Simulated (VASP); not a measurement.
# HfC: relaxation of the atoms, by relaxation method

HfC, slab, 10 atoms in the cell. PBE, relaxation of the atoms; PAW potentials Hf_pv, C (PBE set).

| Relaxation method | Ionic steps | Electronic steps | Largest force left (eV/Å) | Time (s) |
|---|---|---|---|---|
| conjugate gradient, POTIM 0.5 | 26 | 445 | 0.0139 | 756 |
| quasi-Newton, POTIM 0.5 | 14 | 295 | 0.0130 | 484 |
| damped dynamics, POTIM 0.2, SMASS 0.4 | 25 | 475 | 0.0186 | 788 |

## Input of the first row

INCAR:
```
SYSTEM = HfC
PREC     = Normal         ! precision mode
ENCUT    = 500            ! plane-wave cutoff, eV
EDIFF    = 1E-6           ! SCF threshold, eV
ISMEAR   = 1              ! smearing method
SIGMA    = 0.1            ! smearing width, eV
LREAL    = .FALSE.        ! projectors in reciprocal space
LASPH    = .TRUE.         ! aspherical terms in the spheres
NELM     = 100            ! most SCF steps
ALGO     = Normal         ! electronic algorithm
LWAVE    = .FALSE.        ! write WAVECAR
LCHARG   = .FALSE.        ! write CHGCAR
IBRION   = 2              ! ionic algorithm
NSW      = 150            ! ionic steps
ISIF     = 2              ! what is computed and relaxed
EDIFFG   = -0.02          ! ionic threshold
POTIM    = 0.5            ! step
KPAR     = 8             
```

KPOINTS:
```
k-points
0
Gamma
  8 8 1
```

POSCAR:
```
HfC
1.0
    3.2880465325      0.0000000000      0.0000000000
   -1.6440232663      2.8475318260      0.0000000000
    0.0000000000      0.0000000000     27.0810543828
Hf C
5 5
Selective dynamics
Direct
    0.3333330000      0.6666670000      0.2769460000  F F F
    0.0000000000      0.0000000000      0.3760810000  F F F
    0.6666670000      0.3333330000      0.4752160000  F F F
    0.3398770000      0.6673580000      0.5757500000  T T T
   -0.0175000000     -0.0039640000      0.6722530000  T T T
    0.6666670000      0.3333330000      0.3265140000  F F F
    0.3333330000      0.6666670000      0.4256490000  F F F
    0.0099350000      0.0314850000      0.5273590000  T T T
    0.5865600000      0.2873730000      0.6234720000  T T T
    0.3270360000      0.6718650000      0.7236100000  T T T
```

Commands:
```
cat potpaw_PBE.64/Hf_pv/POTCAR potpaw_PBE.64/C/POTCAR > POTCAR
mpirun -np 8 vasp_std > vasp.out
```

Changes of the last row against the first:
```
- IBRION = 2
- POTIM = 0.5
+ IBRION = 3
+ POTIM = 0.2
+ SMASS = 0.4
```

VASP 6.6.1 took 756 s on 8 cores (AMD EPYC 9R45 (Zen 5)), a shared host.
